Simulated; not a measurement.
# HgS (rocksalt type): optical response by level, part 2 of 2

How does HgS (rocksalt type) absorb light if electrons and holes don't interact? The runs, in order: optics with PBE on 8×8×8; optics with r2SCAN on 8×8×8; optics with LDA on 8×8×8.

Plane waves, PAW; no local fields, no excitons; no spin-orbit coupling unless a run is so named. Earlier steps stand in the parts before.

## 4. Optics, LDA

input.yaml reads:

```yaml
crystal:
  lattice:
    - [0.0, 2.7573210706, 2.7573210706]
    - [2.7573210706, 0.0, 2.7573210706]
    - [2.7573210706, 2.7573210706, 0.0]
  atoms:
    - { symbol: Hg, position: [0.0, 0.0, 0.0] }
    - { symbol: S, position: [0.5, 0.5, 0.5] }
kpoints:
  mp_grid: { grid: [8, 8, 8] }
hamiltonian:
  xc: lda
scf:
  occupations: { method: fermi_dirac, width: 0.02 }
output:
  optics: { e_range: [0, 12], de: 0.05, sigma: 0.1, bands: auto }
```

Command:

```bash
$ dft run input.yaml --threads 4 --pin off --max-ram 3686MiB --backend cpu --events-out ev --progress --plain --runs-dir out
```

What it wrote:

```text
Warning: RAYON_NUM_THREADS=4 ignored (pool sized by the plan → 4); use --threads N
Engine: dft, aarch64-unknown-linux-gnu
Pseudopotentials: kind: paw
Pseudopotential: Hg, paw, valence charge 20, recommended cutoff 420 eV (normal), Hg.paw
Pseudopotential: S, paw, valence charge 6, recommended cutoff 420 eV (normal), S.paw
Functional definition: SPW92
  exchange = slater_x
  correlation = pw_c
Crystal: 2 atoms, lattice volume = 41.927 Å³
Basis set: ecut = 420 eV, 869 PW (Γ)
Bands: 17, of which v1, the nominal top of the filled ones, is band 13 counted from 1 (12 counted from 0)
Symmetry: 48 space group operations
Space group: Fm-3m (ITA 225), of the structure as read, at distance tolerance 3.5e-5 Å
k-points: 29 of 512
Non-local potential: Hg, projectors of the file, l = 0: 3, l = 1: 2, l = 2: 2, l = 3: 1
Non-local potential: S, projectors of the file, l = 0: 2, l = 1: 2, l = 2: 2
PAW form: soft (Blöchl's): semilocal exchange-correlation on the pseudo side does not see the compensation charge
PAW frozen core: Hg, regenerated for the run's functional, and the local potential with it (the file was generated under x = pbe(κ = 0.804, μ = 0.2195149727645171), c = pbe(β = 0.06672455060314922))
PAW frozen core: S, regenerated for the run's functional, and the local potential with it (the file was generated under x = pbe(κ = 0.804, μ = 0.2195149727645171), c = pbe(β = 0.06672455060314922))
PAW one-centre angular grid: Hg, 590 points (default); XC on 64 Gauss nodes
PAW one-centre angular grid: S, 110 points (default); XC on 64 Gauss nodes
Initial density: superposition of atomic densities (neutral atoms: chi_scale 0, normalization atom), corrected by the library's trained network
Initial wavefunctions: pseudopotential atomic-orbital guess
Functional: x = slater, c = lda
SCF iter   1: F=—  HF=-14392.091735 eV  |F-HF|=—  |Δ(HF+E_count)|=         —  Δρ=7.67e-3  dr2=2.35e-2  ethr=1.77e-3  ⟨swp⟩=5.6  Hψ=2449  notcnv=0
preconditioner: auto → none  [insulator: Δε(μ)=0.078 eV  Ē_g=11.302 eV  σ=0.020 eV  W_gap=0.75  n_scr=14 (ndim 8)  ℏωp=24.3 eV  f_vac=0.007  D(μ)=1.23/eV (n_scr^D=14)  ε∞_Penn≈5.6]
SCF iter   2: F=—  HF=-14392.084975 eV  |F-HF|=—  |Δ(HF+E_count)|=   6.76e-3  Δρ=2.90e-3  dr2=1.65e-3  ethr=9.04e-5  ⟨swp⟩=2.5  Hψ=988  notcnv=0
SCF iter   3: F=—  HF=-14392.084560 eV  |F-HF|=—  |Δ(HF+E_count)|=   4.15e-4  Δρ=1.32e-3  dr2=4.07e-4  ethr=6.36e-6  ⟨swp⟩=2.0  Hψ=720  notcnv=0
SCF iter   4: F=—  HF=-14392.084457 eV  |F-HF|=—  |Δ(HF+E_count)|=   1.03e-4  Δρ=4.02e-4  dr2=5.47e-5  ethr=1.56e-6  ⟨swp⟩=2.2  Hψ=733  notcnv=0
SCF iter   5: F=—  HF=-14392.084440 eV  |F-HF|=—  |Δ(HF+E_count)|=   1.69e-5  Δρ=1.85e-5  dr2=4.12e-8  ethr=2.10e-7  ⟨swp⟩=2.1  Hψ=740  notcnv=0
SCF iter   6: F=—  HF=-14392.084446 eV  |F-HF|=—  |Δ(HF+E_count)|=   6.46e-6  Δρ=4.59e-6  dr2=3.33e-9  ethr=1.58e-10  ⟨swp⟩=2.1  Hψ=853  notcnv=0
SCF iter   7: F=—  HF=-14392.084446 eV  |F-HF|=—  |Δ(HF+E_count)|=   1.71e-9  Δρ=1.03e-6  dr2=1.23e-10  ethr=1.28e-11  ⟨swp⟩=2.0  Hψ=792  notcnv=0
SCF iter   8: F=-14392.084446 eV  HF=-14392.084446 eV  |F-HF|=0.00e0  |Δ(HF+E_count)|=  2.18e-11  Δρ=6.86e-8  dr2=1.55e-12  ethr=1.00e-12  ⟨swp⟩=3.0  Hψ=1374  notcnv=0
SCF 1 converged in 8 iterations: F = -14392.084446 eV  dr2 = 1.55e-12
NSCF: frozen V_eff on 29 k-points
Optics k sum: 0 of 29 k-points
[...]
output.optics: what the bands over the 60 summed would add to eps1, eps2 and the energy-loss function is held between a lower and an upper bound (4 Lanczos steps). eps1, eps2 and their loss function (loss_summed_bands) are given on every row as the summed bands alone make them. Along an axis, on a row where the two bounds hold the loss function to about 1 % of the greater of itself and 0.5 % of |1/eps|, its cell (loss_completed) is given, with the completed eps1 and eps2 that it is formed of (a cell that is left empty reads nan in the table and null in the record). The two bounds hold it so along every axis on all 240 rows up to 12.000 eV. The run works to bound the rows up to 38.044 eV and no higher ones: a peak of the loss function over that energy may be left empty with no warning. To have the run work for it, set output.optics.bands.spectra_wanted_up_to to a higher energy. perfect_screening_sum, loss_f_sum_n_eff and, beside carriers, perfect_screening_limit are those of loss_summed_bands: over the bounded function the two sums would run over rows that are not all bounded, and lack what the bands left out lay past the top of the energy grid. Bounded is said of the bands left out alone, which are those that the basis at basis.ecutwfc holds: it says nothing of that cutoff, of the k-point mesh, of what the sum inside its cells errs by (eps2_relative_error), of the factors of all_electron_strengths, nor of how far the SCF is converged. The bands left out are taken at the k-points, and what their mean over the points' cells stands off that by is in neither bound: the run's estimate of it, which the test of a row counts in, is 0.01 % of |eps| at the most among the values given; where the mean stood off by over 0.5 % the points' spread read 0.1 to 3 times that
SCF converged after 8 iterations
Free energy (F): -14392.084446 eV
Harris-Foulkes:  -14392.084446 eV  (|F-HF|=0.00e0)
Internal energy: -14392.082752 eV  (E = F + TS)
E sigma→0 (E₀):  -14392.083599 eV
Entropy (-TS):   -0.001694 eV (-0.847 meV/atom)
Fermi energy:    10.635252 eV
--- Per-component energies (eV) ---
  E_band       = -432.727687
  E_kinetic    = 708.451904
  E_local      = -2994.892796  (includes V_loc(G=0)·N_el)
  E_nonlocal   = 111.213523
  E_hartree    = 1271.422319
  E_xc         = -313.986565
  E_vxc        = -348.151309  (∫ρ·V_xc dr)
  E_paw        = -10223.704332  (= ΣΔE_a)
  E_vpaw       = -452.194429  (= ΣTr[D̂ρ^β])
  E_aug_tail   = 0.000839  (compensation charges beyond the density's cutoff)
  E_ewald      = -2951.316935
  E_core_change = 0.729290  (= ΣΔE_core)
  E_smearing   = -0.001694  (= −TS)
  E_closure    = 0.000000  (closes the sum)
  Σ components = -14392.084446   (vs F -14392.084446, Δ=0.00e0)
--- Band table (eV; the first three rows and the last of 29) ---
  k-point 0: bands = ["-103.7811", "-52.0887", "-52.0887", "-52.0887", "-2.7953", "4.2990", "4.2990", "4.2995", "4.2995", "4.2995", "9.2849", "9.2849", "9.2849", "9.6687", "20.1048", "20.1048", "20.1048"]
  k-point 1: bands = ["-103.7811", "-52.0890", "-52.0888", "-52.0888", "-2.6506", "4.1931", "4.1931", "4.2535", "4.3502", "4.3502", "7.7667", "9.4909", "9.4909", "11.2489", "18.4054", "19.4366", "19.4366"]
  k-point 2: bands = ["-103.7810", "-52.0898", "-52.0889", "-52.0889", "-2.2592", "3.9613", "3.9613", "4.0335", "4.4761", "4.4761", "6.4346", "9.9921", "9.9921", "12.7568", "16.5530", "17.7990", "17.7990"]
  k-point 28: bands = ["-103.7810", "-52.0902", "-52.0902", "-52.0896", "-1.6052", "3.8758", "4.2119", "4.2119", "4.7819", "5.2204", "6.7927", "7.1838", "7.1838", "12.8005", "16.7971", "17.8535", "17.8535"]
```

Wall time 67 s (4 threads of Arm Neoverse N1, shared host); peak memory 0.78 GiB.

optics.tsv begins:

```
# eps2_relative_error = 0.0007
# drude_weight_relative_error = 0.0347
# drude_damping_ev = 0e0
# drude_plasma_energy_squared_ev2(xx yy zz xy xz yz) = 26.493038 26.493038 26.493038 0.000000 -0.000000 0.000000
# drude_plasma_energy_ev(xx yy zz) = 5.147139 5.147139 5.147139
# f_sum_n_eff(xx yy zz) = 22.045466 22.045466 22.045466 of n_electrons = 26.000000
# n_bands = 60
# n_bands_set_by = photon_energy
# valid_up_to_ev = 50.060628
```

The dielectric function from optics.tsv (isotropic), one row in 8 (narrow peaks fall between the rows):

```tsv
E (eV)	ε₂ xx	ε₁ xx
0.05	24.26	-10538.00
0.45	2.42	-123.44
0.85	0.20	-23.39
1.25	1.31	0.06
1.65	2.96	8.48
2.05	7.32	19.15
2.45	19.77	17.35
2.85	27.47	9.30
3.25	28.19	-6.99
3.65	11.05	-10.80
4.05	6.80	-5.81
4.45	6.63	-4.35
4.85	5.27	-3.78
5.25	3.94	-2.99
5.65	2.77	-1.75
6.05	3.10	-0.39
6.45	3.48	-0.12
6.85	3.52	-0.23
7.25	3.08	-0.30
7.65	2.72	0.13
8.05	2.85	0.58
8.45	2.88	1.12
8.85	4.84	1.19
9.25	4.17	-1.69
9.65	2.49	-0.94
10.05	2.43	-0.05
10.45	2.73	-0.45
10.85	2.63	-0.75
11.25	1.93	-0.48
11.65	2.00	-0.22
```

Tallest peaks of ε₂: 37.6 at 0.15 eV, 29.7 at 3.10 eV, 7.2 at 4.25 eV. The bands are partly filled, so the low end hangs on the mesh and the damping.

## 5. The levels side by side

```
 level   mesh  tallest peak of ε₂  time
   PBE  8×8×8     37.2 at 0.10 eV  26 s
r2SCAN  8×8×8     34.6 at 0.10 eV  80 s
   LDA  8×8×8     37.6 at 0.15 eV  67 s
```

## 6. What came out

What follows sums up all 2 parts.

```
                  quantity            value
   tallest peak of ε₂, PBE  37.2 at 0.10 eV
tallest peak of ε₂, r2SCAN  34.6 at 0.10 eV
   tallest peak of ε₂, LDA  37.6 at 0.15 eV
```

What this shows: The bands overlap (by 1.6 to 2.0 eV on the mesh), so no ε∞ is quoted there; free carriers add a Drude term, which without damping shows in ε₁ alone. For such bands the peaks and the Drude weight on a 8×8×8 mesh aren't converged.
